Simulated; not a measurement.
# Phonons of LaOF in the PbFCl-type structure

The computed numbers are results of PBEsol, scalar-relativistic (no spin polarisation) in a plane-wave PAW code at 420 eV, Gaussian smearing of 0.05 eV. The datasets are the program's generated set soft_2.

```yaml
crystal:
  lattice:
    - [3.95231, 0.00000, 0.00000]
    - [0.00000, 3.95231, 0.00000]
    - [0.00000, 0.00000, 5.97237]
  atoms:
    - { symbol: La, position: [0.50000, 0.00000, 0.20846] }
    - { symbol: La, position: [0.00000, 0.50000, 0.79154] }
    - { symbol: O, position: [0.00000, 0.00000, 0.00000] }
    - { symbol: O, position: [0.50000, 0.50000, 0.00000] }
    - { symbol: F, position: [0.50000, 0.00000, 0.61366] }
    - { symbol: F, position: [0.00000, 0.50000, 0.38634] }
```

The Crystallography Open Database holds a cell of this formula and space group, from which this one stands far in volume, proportions or bonds.

Force constants come from finite displacements in a 2×2×2 supercell (the unit cell's 6×6×4 k-mesh, folded to it); the long-range dipole term is included. Points in reciprocal vectors of this cell: Γ = (0.000, 0.000, 0.000), X = (0.000, 0.500, 0.000), M = (0.500, 0.500, 0.000), Z = (0.000, 0.000, 0.500), R = (0.000, 0.500, 0.500), A = (0.500, 0.500, 0.500).

Task: Is the structure dynamically stable along this path, and where does the spectrum end?

Result: No: a branch is imaginary, down to 103i cm⁻¹ at M. The highest frequency is 569 cm⁻¹, at M. Points that don't fit the supercell are interpolated. At Γ the polar modes depend on the direction of approach; the table gives the limit along the path's first leg.

Frequencies at the named points (cm⁻¹, imaginary ones negative):
| point | ω (cm⁻¹) |
| --- | --- |
| Γ | -49 0 0 0 89 89 101 160 160 229 259 285 324 339 465 465 504 544 |
| X | 65 65 73 73 112 112 144 144 195 195 275 275 368 368 406 406 519 519 |
| M | -103 -103 135 135 135 135 149 149 238 238 284 284 308 308 313 313 569 569 |
| Z | -54 -54 -17 -17 119 119 121 133 133 176 283 324 341 341 412 465 465 564 |
| R | 85 85 91 91 94 94 98 98 207 207 280 280 371 371 406 406 514 514 |
| A | -70 -70 42 42 137 137 202 202 212 212 278 278 309 309 313 313 567 567 |

The compound is known in this structure, so the unstable mode may be the calculation's: soft modes are sensitive to the volume, the k-mesh, the supercell and spin–orbit coupling, and real crystals can be held by temperature.

Run time: 3.8 min on 4 threads of Intel(R) Xeon(R) Platinum 8259CL CPU @ 2.50GHz (Skylake/Cascade Lake), on a shared host, peak memory 4.1 GiB.

These numbers lack spin–orbit coupling.
